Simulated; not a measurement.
The calculation used DFT PBE, scalar-relativistic, plane waves, PAW. Settings: cutoff 420 eV, Γ-centred meshes spaced at most about 0.3 Å⁻¹, and about 0.25 Å⁻¹ or finer for metals (2π included), Gaussian smearing. No spin polarisation.

All energies are static (0 K, no zero-point motion).

Question: Order these relaxed structures of Be3Te by energy, lowest first, with the energy over the lowest of them.
A.

```cif
data_structure
_symmetry_space_group_name_H-M 'P-3m1'
_symmetry_Int_Tables_number 164
_cell_length_a 4.1078
_cell_length_b 4.1078
_cell_length_c 7.9673
_cell_angle_alpha 90.000
_cell_angle_beta 90.000
_cell_angle_gamma 120.000
_cell_volume 116.43
loop_
_atom_site_label
_atom_site_type_symbol
_atom_site_symmetry_multiplicity
_atom_site_Wyckoff_symbol
_atom_site_fract_x
_atom_site_fract_y
_atom_site_fract_z
_atom_site_occupancy
Be1 Be 3 e 0.50000 0.00000 0.00000 1
Be2 Be 1 b 0.00000 0.00000 0.50000 1
Be3 Be 2 c 0.00000 0.00000 0.87816 1
Te1 Te 2 d 0.33333 0.66667 0.32230 1
```

B.

```cif
data_structure
_symmetry_space_group_name_H-M 'R-3c:H'
_symmetry_Int_Tables_number 167
_cell_length_a 5.7580
_cell_length_b 5.7580
_cell_length_c 12.1604
_cell_angle_alpha 90.000
_cell_angle_beta 90.000
_cell_angle_gamma 120.000
_cell_volume 349.15
loop_
_atom_site_label
_atom_site_type_symbol
_atom_site_symmetry_multiplicity
_atom_site_Wyckoff_symbol
_atom_site_fract_x
_atom_site_fract_y
_atom_site_fract_z
_atom_site_occupancy
Be1 Be 18 e 0.54837 0.66667 0.41667 1
Te1 Te 6 b 0.33333 0.66667 0.16667 1
```

C.

```cif
data_structure
_symmetry_space_group_name_H-M 'P3'
_symmetry_Int_Tables_number 143
_cell_length_a 3.9067
_cell_length_b 3.9067
_cell_length_c 13.8421
_cell_angle_alpha 90.000
_cell_angle_beta 90.000
_cell_angle_gamma 120.000
_cell_volume 182.96
loop_
_atom_site_label
_atom_site_type_symbol
_atom_site_symmetry_multiplicity
_atom_site_Wyckoff_symbol
_atom_site_fract_x
_atom_site_fract_y
_atom_site_fract_z
_atom_site_occupancy
Be1 Be 1 a 0.00000 0.00000 0.00586 1
Be2 Be 3 d 0.32427 0.32372 0.86315 1
Be3 Be 3 d 0.33602 0.99863 0.73408 1
Be4 Be 1 c 0.66667 0.33333 0.49165 1
Be5 Be 1 b 0.33333 0.66667 0.25381 1
Te1 Te 1 a 0.00000 0.00000 0.55604 1
Te2 Te 1 b 0.33333 0.66667 0.07703 1
Te3 Te 1 c 0.66667 0.33333 0.31591 1
```

Answer: C (0 meV/atom), A (242 meV/atom), B (609 meV/atom). Forms: C P3; A P-3m1; B R-3c. Counting Be atoms around Te (those within 1.25 times the shortest such distance or 1.15 times the sum of covalent radii, 1.27 where that leaves under three; a plus sign parts nearer from farther groups; the shortest distance is added where it exceeds 1.18 times the sum of covalent radii; a slash parts the counts of unlike sites): C has Te 4/3+3; A has Te 9 from 2.8 Å; B has Te 6. All come from invented guesses.

Spin–orbit coupling, which can matter for Te, is left out. Cells relaxed within their symmetry can be saddle points. Some types were kept out of the candidates beforehand, so the set may lack a known form.
